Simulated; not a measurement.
## Relaxing ruthenium (bcc)

The calculation used DFT, LDA (PW92), plane waves (420 eV) with PAW, scalar-relativistic. (PAW data from PBE, frozen cores regenerated.)

k-point mesh 15×15×15, Fermi-Dirac smearing 0.1 eV, no spin polarisation. Cell and atoms relax.

Starting structure:

```yaml
crystal:
  lattice:
    - [-1.5020265709, 1.5020265709, 1.5020265709]
    - [1.5020265709, -1.5020265709, 1.5020265709]
    - [1.5020265709, 1.5020265709, -1.5020265709]
  atoms:
    - { symbol: Ru, position: [0.0, 0.0, 0.0] }
hamiltonian:
  xc: lda
  pseudopotentials:
    kind: paw
    paw:
      Ru: "pseudopotentials/Ru.paw"
basis:
  ecutwfc: 420
  fft_grid_basis: typed
kpoints:
  mp_grid: { grid: [15, 15, 15], shift: [0, 0, 0] }
magnetization:
  spin_polarized: false
scf:
  occupations: { method: fermi_dirac, width: 0.1 }
relax:
  max_steps: 60
  f_tol: 0.01
  cell: {}
```

Problem. The pressure at the start is -1.1 GPa. By how much does the volume change?

Solution. From 13.55 to 13.51 Å³ per atom, -0.3 %. The final cell has a = 3.001 Å.

Problem. How much energy does the relaxation gain?

Solution. 0.2 meV per atom.

Path of the relaxation (the plane waves are chosen anew near the end, which can shift the energy a little):

```
step  E − E(final) (meV/atom)  V (Å³/atom)  P (GPa)  max force (eV/Å)
   0                     0.16       13.555    -1.10             0.000
   1                     0.14       13.465     1.10             0.000
   2                    -0.01       13.510    -0.01             0.000
   3                     0.00       13.510    -0.01             0.000
```

The run behind this took 2.4 s of wall time on 2 threads of Arm Neoverse V1. The host was shared, so the time is rough. The program was a development build.
